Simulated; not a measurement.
# MnSe: from a first guess to the relaxed rocksalt type

First guess:

```yaml
crystal:
  lattice:
    - [0.00000, 2.42130, 2.42130]
    - [2.42130, 0.00000, 2.42130]
    - [2.42130, 2.42130, 0.00000]
  atoms:
    - { symbol: Mn, position: [0.00000, 0.00000, 0.00000] }
    - { symbol: Se, position: [0.50000, 0.50000, 0.50000] }
```

The calculation used DFT, PBE, PAW with the program's default frozen-core files, scalar-relativistic.

Cell and atoms relax within the symmetry of the start on a 15×15×15 k mesh with 0.05 eV Fermi–Dirac smearing, from parallel moments.

The start is built from a prototype, known or not as a phase of this compound; the cutoff is 420 eV.

The magnetic state is the one reached from parallel moments; other orders may lie lower.

**Question.** What is the pressure of the first guess?

**Answer.** 30.2 GPa.

**Question.** What does it relax to?

**Answer.** a = 5.379 Å, b = 5.379 Å, c = 5.379 Å, α = 90.00°, β = 90.00°, γ = 90.00° (conventional cell), 19.46 Å³ per atom:
```cif
data_structure
_symmetry_space_group_name_H-M 'Fm-3m'
_symmetry_Int_Tables_number 225
_cell_length_a 5.3793
_cell_length_b 5.3793
_cell_length_c 5.3793
_cell_angle_alpha 90.000
_cell_angle_beta 90.000
_cell_angle_gamma 90.000
_cell_volume 155.66
loop_
_atom_site_label
_atom_site_type_symbol
_atom_site_symmetry_multiplicity
_atom_site_Wyckoff_symbol
_atom_site_fract_x
_atom_site_fract_y
_atom_site_fract_z
_atom_site_occupancy
Mn1 Mn 4 a 0.00000 0.00000 0.00000 1
Se1 Se 4 b 0.50000 0.00000 0.00000 1
```

**Question.** How much energy does the relaxation release?

**Answer.** 387 meV/atom.

**Question.** What moment does the relaxed primitive cell (2 atoms) carry?

**Answer.** 4.60 μB.

The run behind this (2 atoms in its input) took 73 s of wall time on one thread (processor not recorded). The program was a development build.
